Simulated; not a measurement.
# AgI (wurtzite type): testing the settings of Wannier runs

Which of these Wannier inputs for AgI (wurtzite type) end well? Each is run as it stands.

Computed with an electronic-structure code (plane waves, PAW; the settings change from run to run, as each input shows, unless a step's input says otherwise).

1 further run of the same task is left out (it didn't finish).

### Step 1. The system as given

The structure is hexagonal, space group P6_3mc (No. 186). The conventional cell has a = 4.651 Å, b = 4.651 Å, c = 7.599 Å, α = 90.00°, β = 90.00°, γ = 120.00°. Around Ag (site symmetry 3m) lie 4 I at 2.85 Å. Around I (site symmetry 3m) lie 4 Ag at 2.85 Å.

Coordinates:

```cif
data_structure
_symmetry_space_group_name_H-M 'P 1'
_symmetry_Int_Tables_number 1
_cell_length_a 4.6509
_cell_length_b 4.6509
_cell_length_c 7.5993
_cell_angle_alpha 90.000
_cell_angle_beta 90.000
_cell_angle_gamma 120.000
_cell_volume 142.36
loop_
_atom_site_label
_atom_site_type_symbol
_atom_site_fract_x
_atom_site_fract_y
_atom_site_fract_z
_atom_site_occupancy
Ag1 Ag 0.33333 0.66667 0.00000 1
Ag2 Ag 0.66667 0.33333 0.50000 1
I1 I 0.33333 0.66667 0.37500 1
I2 I 0.66667 0.33333 0.87500 1
```

Cell and atoms come from an earlier r2SCAN relaxation. No run includes spin-orbit coupling, which matters for I.

### Step 2. Try 1

input.yaml reads:

```yaml
crystal:
  lattice:
    - [4.6508717364, 0.0, 0.0]
    - [-2.3254358682, 4.0277730735, 0.0]
    - [0.0, 0.0, 7.5992966317]
  atoms:
    - { symbol: Ag, position: [0.3333333333, 0.6666666667, 4.8555e-06] }
    - { symbol: Ag, position: [0.6666666667, 0.3333333333, 0.5000048555] }
    - { symbol: I, position: [0.3333333333, 0.6666666667, 0.3749951445] }
    - { symbol: I, position: [0.6666666667, 0.3333333333, 0.8749951445] }
kpoints:
  mp_grid: { grid: [6, 6, 4] }
  band_path:
    path:
      - [[0.0, 0.0, 0.0], [0.5, -1.61796993498e-19, -4.821518789588e-19], [0.3333333333333, 0.3333333333333, -3.214345859702e-19], [0.0, 0.0, 0.0], [-1.188582332449e-35, 1.209370924396e-35, 0.5], [0.5, -1.166706076323e-19, 0.5], [0.3333333333333, 0.3333333333333, 0.5], [-1.188582332449e-35, 1.209370924396e-35, 0.5]]
      - [[0.5, -1.166706076323e-19, 0.5], [0.5, -1.61796993498e-19, -4.821518789588e-19]]
      - [[0.3333333333333, 0.3333333333333, 0.5], [0.3333333333333, 0.3333333333333, -3.214345859702e-19]]
    npoints: 10
hamiltonian:
  xc: pbe
scf:
  occupations: { method: fixed }
  n_extra_bands: 16
output:
  forces: false
  stress: false
  eigenvalues: true
  wannier:
    kmesh: [6, 6, 2]
    projections:
      - { species: I, l: s, shell: 5 }
      - { species: I, l: p, shell: 5 }
      - { species: Ag, l: s, shell: 5 }
      - { species: Ag, l: p, shell: 5 }
    minimise: true
    write_hr: true
    conv_tol: 1.0e-08
    max_iter: 3000
    disentanglement: { window: [-19.75, 23.61], frozen_window: [-1.75, 9.11] }
```

Launch:

```sh
> dft run input.yaml --threads 4 --pin off --max-ram 3686MiB --backend cpu --events-out ev --progress --plain --runs-dir out
```

Output:

```text
Warning: RAYON_NUM_THREADS=4 ignored (pool sized by the plan → 4); use --threads N
Ag: the file doesn't list 5p, so it is added from the neutral free atom; the dataset's partial waves leave at most 1.1e-2 of an orbital's norm unspanned inside its sphere
scf.n_extra_bands = 16 over 36 filled bands (N_el = 72.0): the run solves 52 bands
Engine: dft, aarch64-unknown-linux-gnu
Pseudopotentials: kind: paw
Pseudopotential: Ag, paw, valence charge 19, recommended cutoff 420 eV (normal), Ag.paw
Pseudopotential: I, paw, valence charge 17, recommended cutoff 420 eV (normal), I.paw
Functional definition: PBE
  parameter kappa = 0.804
  parameter beta = 0.06672455060314922
  exchange = pbe_x(kappa = kappa, mu = beta*pi^2/3)
  correlation = pbe_c(beta = beta)
Crystal: 4 atoms, lattice volume = 142.355 Å³
Basis set: ecut = 420 eV, 2779 PW (Γ)
Bands: 52, of which v1, the nominal top of the filled ones, is band 36 counted from 1 (35 counted from 0)
Symmetry: 12 space group operations
Space group: P63mc (ITA 186), of the structure as read, at distance tolerance 5.2e-5 Å
k-points: 21 of 144 (time reversal used)
Non-local potential: Ag, projectors of the file, l = 0: 3, l = 1: 2, l = 2: 2, l = 3: 1
Non-local potential: I, projectors of the file, l = 0: 2, l = 1: 2, l = 2: 2, l = 3: 2
PAW form: soft (Blöchl's): semilocal exchange-correlation on the pseudo side does not see the compensation charge
PAW one-centre angular grid: Ag, 590 points (default); XC on 64 Gauss nodes
PAW one-centre angular grid: I, 590 points (default); XC on 64 Gauss nodes
Initial density: superposition of atomic densities (neutral atoms: chi_scale 0, normalization atom), corrected by the library's trained network
Initial wavefunctions: pseudopotential atomic-orbital guess
Functional: x = pbe(κ = 0.804, μ = 0.2195149727645171), c = pbe(β = 0.06672455060314922)
SCF iter   1: F=—  HF=-30208.003534 eV  |F-HF|=—  |Δ(HF+E_count)|=         —  Δρ=9.13e-4  dr2=2.10e-3  ethr=1.77e-3  ⟨swp⟩=5.2  Hψ=3670  notcnv=0  defer=286
preconditioner: auto → Resta (q_TF=auto, 2.435 Å⁻¹)  ε∞=3.4  [insulator: Δε(μ)=1.361 eV  Ē_g=12.165 eV  n_scr=34 (ndim 8)  ℏωp=18.7 eV  f_vac=0.231  ε∞_Penn≈3.4]
SCF iter   2: F=—  HF=-30208.004034 eV  |F-HF|=—  |Δ(HF+E_count)|=   5.01e-4  Δρ=6.11e-4  dr2=8.11e-4  ethr=2.92e-6  ⟨swp⟩=2.9  Hψ=1821  notcnv=0  defer=294
SCF iter   3: F=—  HF=-30208.004144 eV  |F-HF|=—  |Δ(HF+E_count)|=   1.09e-4  Δρ=4.69e-4  dr2=2.51e-4  ethr=1.13e-6  ⟨swp⟩=2.0  Hψ=1658  notcnv=0  defer=294
SCF iter   4: F=—  HF=-30208.004110 eV  |F-HF|=—  |Δ(HF+E_count)|=   3.40e-5  Δρ=1.21e-4  dr2=1.92e-5  ethr=3.49e-7  ⟨swp⟩=2.0  Hψ=1332  notcnv=0  defer=293
SCF iter   5: F=—  HF=-30208.004148 eV  |F-HF|=—  |Δ(HF+E_count)|=   3.81e-5  Δρ=3.54e-5  dr2=2.87e-6  ethr=2.66e-8  ⟨swp⟩=2.0  Hψ=1252  notcnv=0  defer=283
SCF iter   6: F=—  HF=-30208.004154 eV  |F-HF|=—  |Δ(HF+E_count)|=   5.89e-6  Δρ=9.31e-6  dr2=1.63e-7  ethr=3.98e-9  ⟨swp⟩=2.0  Hψ=1280  notcnv=0  defer=290
SCF iter   7: F=-30208.004154 eV  HF=-30208.004154 eV  |F-HF|=1.69e-8  |Δ(HF+E_count)|=   3.17e-7  Δρ=6.00e-6  dr2=5.92e-8  ethr=1.39e-10  ⟨swp⟩=14.8  Hψ=6266  notcnv=0
SCF 1 converged in 7 iterations: F = -30208.004154 eV  dr2 = 5.92e-8
NSCF: frozen V_eff on 93 k-points
NSCF: frozen V_eff on 17 k-points
the Wannier pass solved 17 of the 72 points of its mesh, and has the states at the others by symmetry: states obtained by the crystal's operations at points that were solved too leave a residual of 3.77e-13 eV (read by the count's bands and the next), within 6.67e-6 eV
NSCF: frozen V_eff on 17 k-points
the Wannier pass solved 17 of the 72 points of its mesh, and has the states at the others by symmetry: states obtained by the crystal's operations at points that were solved too leave a residual of 7.49e-13 eV (read by the count's bands and the next), within 6.67e-6 eV
NSCF: frozen V_eff on 17 k-points
the Wannier pass solved 17 of the 72 points of its mesh, and has the states at the others by symmetry: states obtained by the crystal's operations at points that were solved too leave a residual of 5.42e-13 eV (read by the count's bands and the next), within 6.67e-6 eV
SCF converged after 7 iterations
Free energy (F): -30208.004154 eV
Harris-Foulkes:  -30208.004154 eV  (|F-HF|=1.69e-8)
Internal energy: -30208.004154 eV  (E = F + TS)
E sigma→0 (E₀):  -30208.004154 eV
Fermi energy:    6.247764 eV
--- Per-component energies (eV) ---
  E_band       = -1588.873497
  E_kinetic    = 1433.088919
  E_local      = -11210.139820  (includes V_loc(G=0)·N_el)
  E_nonlocal   = -15.983866
  E_hartree    = 5295.800102
  E_xc         = -622.579876
  E_vxc        = -722.475780  (∫ρ·V_xc dr)
  E_paw        = -17442.238476  (= ΣΔE_a)
  E_vpaw       = -1664.988591  (= ΣTr[D̂ρ^β])
  E_aug_tail   = 0.000573  (compensation charges beyond the density's cutoff)
  E_ewald      = -7645.951709
  E_smearing   = -0.000000  (= −TS)
  E_closure    = 0.000000  (closes the sum)
  Σ components = -30208.004154   (vs F -30208.004154, Δ=0.00e0)
--- Band table (eV; the first three rows and the last of 21) ---
  k-point 0: bands = ["-84.1562", "-84.1562", "-47.6736", "-47.6735", "-47.6735", "-47.6735", "-47.6735", "-47.6735", "-38.4403", "-38.4401", "-38.4392", "-38.4392", "-38.4392", "-38.4392", "-38.4368", "-38.4368", "-38.4367", "-38.4367", "-6.3547", "-6.0913", "2.2717", "2.2735", "2.2735", "2.3529", "2.4071", "2.4071", "3.2997", "3.2997", "3.3856", "3.3856", "3.4743", "5.5834", "5.5834", "6.1868", "6.2478", "6.2478", "7.6148", "8.9022", "12.0711", "12.0711", "12.2350", "12.9516", "12.9516", "13.5149", "14.9726", "14.9726", "15.0327", "15.8710", "16.3170", "16.3170", "16.3375", "18.6082"]
  k-point 1: bands = ["-84.1562", "-84.1562", "-47.6736", "-47.6735", "-47.6735", "-47.6735", "-47.6735", "-47.6735", "-38.4403", "-38.4402", "-38.4392", "-38.4392", "-38.4392", "-38.4392", "-38.4368", "-38.4368", "-38.4367", "-38.4367", "-6.3175", "-6.1313", "2.2392", "2.2614", "2.2886", "2.2886", "2.3824", "2.3824", "3.3157", "3.3157", "3.3770", "3.3770", "3.8439", "5.5713", "5.6763", "5.6763", "6.1455", "6.1455", "8.2494", "8.9472", "11.8682", "12.1365", "12.1365", "12.7351", "12.7351", "12.8547", "15.0960", "15.3559", "15.3559", "16.1816", "16.7898", "16.7898", "17.0238", "18.0198"]
  k-point 2: bands = ["-84.1562", "-84.1562", "-47.6736", "-47.6736", "-47.6735", "-47.6735", "-47.6735", "-47.6735", "-38.4402", "-38.4402", "-38.4392", "-38.4392", "-38.4392", "-38.4392", "-38.4367", "-38.4367", "-38.4367", "-38.4367", "-6.2258", "-6.2258", "2.2016", "2.2016", "2.3308", "2.3308", "2.3308", "2.3308", "3.3499", "3.3499", "3.3499", "3.3499", "4.6448", "4.6448", "5.9063", "5.9063", "5.9063", "5.9063", "8.8919", "8.8919", "11.8977", "11.8977", "12.3693", "12.3693", "12.3693", "12.3693", "15.5310", "15.5310", "16.3658", "16.3658", "16.3658", "16.3658", "18.2558", "18.2558"]
  k-point 20: bands = ["-84.1562", "-84.1562", "-47.6736", "-47.6736", "-47.6736", "-47.6736", "-47.6735", "-47.6735", "-38.4402", "-38.4402", "-38.4394", "-38.4394", "-38.4393", "-38.4393", "-38.4367", "-38.4367", "-38.4367", "-38.4367", "-6.0264", "-6.0264", "2.2708", "2.2708", "2.4331", "2.4331", "2.6698", "2.6698", "3.2926", "3.2926", "3.5128", "3.5128", "3.6259", "3.6259", "4.4466", "4.4466", "5.1946", "5.1946", "10.1740", "10.1740", "11.9983", "11.9983", "12.1423", "12.1423", "14.4859", "14.4859", "14.5841", "14.5841", "17.1257", "17.1257", "18.4710", "18.4710", "19.6117", "19.6117"]
WARN: one of the run's output files is refused, and neither it nor the files that depend on it are written in full: <dir> frozen window holds 18 > num_wann = 16 bands at ik = 0 (ik counts from 0, the k-points of the .win, .mmn and .eig files from 1)
Error: frozen window holds 18 > num_wann = 16 bands at ik = 0 (ik counts from 0, the k-points of the .win, .mmn and .eig files from 1)
```

Run time: 33 s. Hardware: 4 threads of Arm Neoverse V1, shared host; peak memory 0.7 GiB.

Diagnosis: It ended in an error. The frozen window holds more states than there are functions. Fix: project on all shells that make up the frozen bands, or narrow the frozen window.

### Step 3. Try 2

Changes to input.yaml since step 2:

```diff
@@ -29,7 +29,3 @@
     kmesh: [6, 6, 2]
-    projections:
-      - { species: I, l: s, shell: 5 }
-      - { species: I, l: p, shell: 5 }
-      - { species: Ag, l: s, shell: 5 }
-      - { species: Ag, l: p, shell: 5 }
+    projections: [{ species: Ag, l: d, shell: 4 }, { species: I, l: p, shell: 5 }]
     minimise: true
@@ -38,2 +34,6 @@
     max_iter: 3000
-    disentanglement: { window: [-19.75, 23.61], frozen_window: [-1.75, 9.11] }
+    disentanglement: { window: [-3.75, 16.61], frozen_window: [0.25, 8.61] }
+  write_density: true
+  write_potential: true
+  elf: true
+  volumetric_format: npy
```

Launch:

```sh
> dft run input.yaml --threads 4 --pin off --max-ram 3686MiB --backend cpu --events-out ev --progress --plain --runs-dir out
```

Output:

```text
Warning: RAYON_NUM_THREADS=4 ignored (pool sized by the plan → 4); use --threads N
scf.n_extra_bands = 16 over 36 filled bands (N_el = 72.0): the run solves 52 bands
Engine: dft, aarch64-unknown-linux-gnu
Pseudopotentials: kind: paw
Pseudopotential: Ag, paw, valence charge 19, recommended cutoff 420 eV (normal), Ag.paw
Pseudopotential: I, paw, valence charge 17, recommended cutoff 420 eV (normal), I.paw
Functional definition: PBE
  parameter kappa = 0.804
  parameter beta = 0.06672455060314922
  exchange = pbe_x(kappa = kappa, mu = beta*pi^2/3)
  correlation = pbe_c(beta = beta)
Crystal: 4 atoms, lattice volume = 142.355 Å³
Basis set: ecut = 420 eV, 2779 PW (Γ)
Bands: 52, of which v1, the nominal top of the filled ones, is band 36 counted from 1 (35 counted from 0)
Symmetry: 12 space group operations
Space group: P63mc (ITA 186), of the structure as read, at distance tolerance 5.2e-5 Å
k-points: 21 of 144 (time reversal used)
Non-local potential: Ag, projectors of the file, l = 0: 3, l = 1: 2, l = 2: 2, l = 3: 1
Non-local potential: I, projectors of the file, l = 0: 2, l = 1: 2, l = 2: 2, l = 3: 2
PAW form: soft (Blöchl's): semilocal exchange-correlation on the pseudo side does not see the compensation charge
PAW one-centre angular grid: Ag, 590 points (default); XC on 64 Gauss nodes
PAW one-centre angular grid: I, 590 points (default); XC on 64 Gauss nodes
Initial density: superposition of atomic densities (neutral atoms: chi_scale 0, normalization atom), corrected by the library's trained network
Initial wavefunctions: pseudopotential atomic-orbital guess
Functional: x = pbe(κ = 0.804, μ = 0.2195149727645171), c = pbe(β = 0.06672455060314922)
SCF iter   1: F=—  HF=-30208.003534 eV  |F-HF|=—  |Δ(HF+E_count)|=         —  Δρ=9.13e-4  dr2=2.10e-3  ethr=1.77e-3  ⟨swp⟩=5.2  Hψ=3670  notcnv=0  defer=286
preconditioner: auto → Resta (q_TF=auto, 2.435 Å⁻¹)  ε∞=3.4  [insulator: Δε(μ)=1.361 eV  Ē_g=12.165 eV  n_scr=34 (ndim 8)  ℏωp=18.7 eV  f_vac=0.231  ε∞_Penn≈3.4]
SCF iter   2: F=—  HF=-30208.004034 eV  |F-HF|=—  |Δ(HF+E_count)|=   5.01e-4  Δρ=6.11e-4  dr2=8.11e-4  ethr=2.92e-6  ⟨swp⟩=2.9  Hψ=1821  notcnv=0  defer=294
SCF iter   3: F=—  HF=-30208.004144 eV  |F-HF|=—  |Δ(HF+E_count)|=   1.09e-4  Δρ=4.69e-4  dr2=2.51e-4  ethr=1.13e-6  ⟨swp⟩=2.0  Hψ=1658  notcnv=0  defer=294
SCF iter   4: F=—  HF=-30208.004110 eV  |F-HF|=—  |Δ(HF+E_count)|=   3.40e-5  Δρ=1.21e-4  dr2=1.92e-5  ethr=3.49e-7  ⟨swp⟩=2.0  Hψ=1332  notcnv=0  defer=293
SCF iter   5: F=—  HF=-30208.004148 eV  |F-HF|=—  |Δ(HF+E_count)|=   3.81e-5  Δρ=3.54e-5  dr2=2.87e-6  ethr=2.66e-8  ⟨swp⟩=2.0  Hψ=1252  notcnv=0  defer=283
SCF iter   6: F=—  HF=-30208.004154 eV  |F-HF|=—  |Δ(HF+E_count)|=   5.89e-6  Δρ=9.31e-6  dr2=1.63e-7  ethr=3.98e-9  ⟨swp⟩=2.0  Hψ=1280  notcnv=0  defer=290
SCF iter   7: F=-30208.004154 eV  HF=-30208.004154 eV  |F-HF|=1.69e-8  |Δ(HF+E_count)|=   3.17e-7  Δρ=6.00e-6  dr2=5.92e-8  ethr=1.39e-10  ⟨swp⟩=14.8  Hψ=6266  notcnv=0
SCF 1 converged in 7 iterations: F = -30208.004154 eV  dr2 = 5.92e-8
NSCF: frozen V_eff on 93 k-points
NSCF: frozen V_eff on 17 k-points
the Wannier pass solved 17 of the 72 points of its mesh, and has the states at the others by symmetry: states obtained by the crystal's operations at points that were solved too leave a residual of 3.77e-13 eV (read by the count's bands and the next), within 6.67e-6 eV
NSCF: frozen V_eff on 17 k-points
the Wannier pass solved 17 of the 72 points of its mesh, and has the states at the others by symmetry: states obtained by the crystal's operations at points that were solved too leave a residual of 7.49e-13 eV (read by the count's bands and the next), within 6.67e-6 eV
SCF converged after 7 iterations
Free energy (F): -30208.004154 eV
Harris-Foulkes:  -30208.004154 eV  (|F-HF|=1.69e-8)
Internal energy: -30208.004154 eV  (E = F + TS)
E sigma→0 (E₀):  -30208.004154 eV
Fermi energy:    6.247764 eV
--- Per-component energies (eV) ---
  E_band       = -1588.873497
  E_kinetic    = 1433.088919
  E_local      = -11210.139820  (includes V_loc(G=0)·N_el)
  E_nonlocal   = -15.983866
  E_hartree    = 5295.800102
  E_xc         = -622.579876
  E_vxc        = -722.475780  (∫ρ·V_xc dr)
  E_paw        = -17442.238476  (= ΣΔE_a)
  E_vpaw       = -1664.988591  (= ΣTr[D̂ρ^β])
  E_aug_tail   = 0.000573  (compensation charges beyond the density's cutoff)
  E_ewald      = -7645.951709
  E_smearing   = -0.000000  (= −TS)
  E_closure    = 0.000000  (closes the sum)
  Σ components = -30208.004154   (vs F -30208.004154, Δ=0.00e0)
--- Band table (eV; the first three rows and the last of 21) ---
  k-point 0: bands = ["-84.1562", "-84.1562", "-47.6736", "-47.6735", "-47.6735", "-47.6735", "-47.6735", "-47.6735", "-38.4403", "-38.4401", "-38.4392", "-38.4392", "-38.4392", "-38.4392", "-38.4368", "-38.4368", "-38.4367", "-38.4367", "-6.3547", "-6.0913", "2.2717", "2.2735", "2.2735", "2.3529", "2.4071", "2.4071", "3.2997", "3.2997", "3.3856", "3.3856", "3.4743", "5.5834", "5.5834", "6.1868", "6.2478", "6.2478", "7.6148", "8.9022", "12.0711", "12.0711", "12.2350", "12.9516", "12.9516", "13.5149", "14.9726", "14.9726", "15.0327", "15.8710", "16.3170", "16.3170", "16.3375", "18.6082"]
  k-point 1: bands = ["-84.1562", "-84.1562", "-47.6736", "-47.6735", "-47.6735", "-47.6735", "-47.6735", "-47.6735", "-38.4403", "-38.4402", "-38.4392", "-38.4392", "-38.4392", "-38.4392", "-38.4368", "-38.4368", "-38.4367", "-38.4367", "-6.3175", "-6.1313", "2.2392", "2.2614", "2.2886", "2.2886", "2.3824", "2.3824", "3.3157", "3.3157", "3.3770", "3.3770", "3.8439", "5.5713", "5.6763", "5.6763", "6.1455", "6.1455", "8.2494", "8.9472", "11.8682", "12.1365", "12.1365", "12.7351", "12.7351", "12.8547", "15.0960", "15.3559", "15.3559", "16.1816", "16.7898", "16.7898", "17.0238", "18.0198"]
  k-point 2: bands = ["-84.1562", "-84.1562", "-47.6736", "-47.6736", "-47.6735", "-47.6735", "-47.6735", "-47.6735", "-38.4402", "-38.4402", "-38.4392", "-38.4392", "-38.4392", "-38.4392", "-38.4367", "-38.4367", "-38.4367", "-38.4367", "-6.2258", "-6.2258", "2.2016", "2.2016", "2.3308", "2.3308", "2.3308", "2.3308", "3.3499", "3.3499", "3.3499", "3.3499", "4.6448", "4.6448", "5.9063", "5.9063", "5.9063", "5.9063", "8.8919", "8.8919", "11.8977", "11.8977", "12.3693", "12.3693", "12.3693", "12.3693", "15.5310", "15.5310", "16.3658", "16.3658", "16.3658", "16.3658", "18.2558", "18.2558"]
  k-point 20: bands = ["-84.1562", "-84.1562", "-47.6736", "-47.6736", "-47.6736", "-47.6736", "-47.6735", "-47.6735", "-38.4402", "-38.4402", "-38.4394", "-38.4394", "-38.4393", "-38.4393", "-38.4367", "-38.4367", "-38.4367", "-38.4367", "-6.0264", "-6.0264", "2.2708", "2.2708", "2.4331", "2.4331", "2.6698", "2.6698", "3.2926", "3.2926", "3.5128", "3.5128", "3.6259", "3.6259", "4.4466", "4.4466", "5.1946", "5.1946", "10.1740", "10.1740", "11.9983", "11.9983", "12.1423", "12.1423", "14.4859", "14.4859", "14.5841", "14.5841", "17.1257", "17.1257", "18.4710", "18.4710", "19.6117", "19.6117"]
WARN: one of the run's output files is refused, and neither it nor the files that depend on it are written in full: <dir> frozen window holds 17 > num_wann = 16 bands at ik = 0 (ik counts from 0, the k-points of the .win, .mmn and .eig files from 1)
Error: frozen window holds 17 > num_wann = 16 bands at ik = 0 (ik counts from 0, the k-points of the .win, .mmn and .eig files from 1)
```

It took 24 s on 4 threads of Arm Neoverse V1, shared host; peak memory 0.7 GiB.

What is wrong: The run stopped with an error. The frozen window holds more states than there are functions. Fix: project on all shells that make up the frozen bands, or narrow the frozen window.

[end of part 1 of 2]
